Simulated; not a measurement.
A plane-wave DFT run (scalar-relativistic PAW potentials unless the input names others): input and command.

```yaml
crystal:
  lattice:
    - [6.1042332389, 0.0, 0.0]
    - [-3.0521166194, 5.2864210555, 0.0]
    - [0.0, 0.0, 4.8399937354]
  atoms:
    - { symbol: Rb, position: [0.6666666667, 0.3333333333, 0.5] }
    - { symbol: Rb, position: [0.3333333333, 0.6666666667, 0.5] }
    - { symbol: S, position: [0.7717614808, 0.0, 0.0] }
    - { symbol: S, position: [0.2282385192, 0.2282385192, 0.0] }
    - { symbol: S, position: [0.0, 0.7717614808, 0.0] }
basis:
  ecutwfc: 420
kpoints:
  mp_grid: { grid: [6, 6, 8] }
hamiltonian:
  xc: b3-lyp
scf:
  occupations: { method: gaussian, width: 0.1 }
  max_iter: 50
output:
  forces: true
  eigenvalues: true
  stress: true
```

```bash
dft run input.yaml --threads 1 --pin off --max-ram 2560MiB --backend cpu --events-out ev --progress --plain --runs-dir out
```

Q: What is wrong with this input?

A: The program refuses it, because of an unknown functional (hamiltonian.xc: "pbe" → "b3-lyp"; the functional meant is spelt b3lyp). With the sound run's settings it is accepted.

Abridged log:
```
Error: YAML parse error: error: line 17 column 7: hamiltonian.xc: unknown variant `b3-lyp`, expected one of `lda`, `lda-pw`, `pw92`, `pbe`, `pbesol`, `rpbe`, `revpbe`, `blyp`, `pbe0`, `revpbe0`, `b3lyp`, `b3lyp5`, `hse06`, `wpbeh`, `hiss`, `lc_wpbe`, `cam_b3lyp`, `hf`, `r2scan`, `r2scanh`, `r2scan0`, `r2scan50`
  --> <input>:17:7
   |
15 |   mp_grid: { grid: [6, 6, 8] }
16 | hamiltonian:
17 |   xc: b3-lyp
   |       ^ hamiltonian.xc: unknown variant `b3-lyp`, expected one of `lda`, `lda-pw`, `pw92`, `pbe`, `pbesol`, `rpbe`, `revpbe`, `blyp`, `pbe0`, `revpbe0`, `b3lyp`, `b3lyp5`, `hse06`, `wpbeh`, `hiss`, `lc_wpbe`, `cam_b3lyp`, `hf`, `r2scan`, `r2scanh`, `r2scan0`, `r2scan50`
18 | scf:
19 |   occupations: { method: gaussian, width: 0.1 }
   |
```